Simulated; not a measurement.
The calculation used an electronic-structure code, DFT PBE, scalar-relativistic, plane waves, PAW. Several structures of Sn₅C were relaxed, and the powder pattern of one of them was computed from 10° to 70° in 2θ (λ = 1.5406 Å; lines under 1 % are left out).

Cu Kα1 powder pattern (kinematic, no thermal factors).
```csv
2θ (°),relative intensity
15.45,8
17.38,88
30.34,8
31.18,51
34.21,87
35.17,18
35.92,29
38.62,100
44.06,5
47.12,14
47.71,15
53.90,1
56.42,20
57.46,19
57.59,15
60.51,26
63.11,19
63.59,2
65.04,6
65.41,1
66.01,5
67.89,4
```

Question: Which structure gives it?
1. Space group P6/mmm (No. 191), hexagonal, a = 5.888 Å, c = 5.731 Å. Around Sn on a site of symmetry -6m2 lie 9 Sn at 3.33–3.40 Å and 3 C at 3.40 Å; Sn on a site of symmetry mmm is surrounded by 4 Sn at 2.94 Å and 4 Sn at 3.33 Å; around C lie 6 Sn at 3.40 Å (long against covalent radii, as for large ions).
2. Space group P-62m (No. 189), hexagonal, a = 7.308 Å, c = 3.321 Å. Around Sn on a site of symmetry m2m lie 2 C at 2.48 Å and 8 Sn at 3.19–3.32 Å; Sn on a site of symmetry -6 has 8 Sn at 3.24–3.32 Å; C has 6 Sn at 2.48 Å.
3. Space group F-43m (No. 216), cubic, a = 8.657 Å. Around Sn on a site of symmetry 3m lie 6 Sn at 3.05–3.07 Å, 3 C at 3.59 Å and 3 Sn at 3.59 Å; Sn on a site of symmetry -43m has 12 Sn at 3.59 Å and 4 C at 3.75 Å; C is surrounded by 16 Sn at 3.59–3.75 Å (long against covalent radii, as for large ions).

Answer: 1. Its strongest line, at 2θ = 38.62°, has d = λ/(2 sin θ) = 2.329 Å and is the (2 0 1) reflection of the conventional P6/mmm cell with a = 5.888 Å, c = 5.731 Å. The others have their strongest lines at 36.5° (2); 34.3° (3).

The cells needn't be stable.
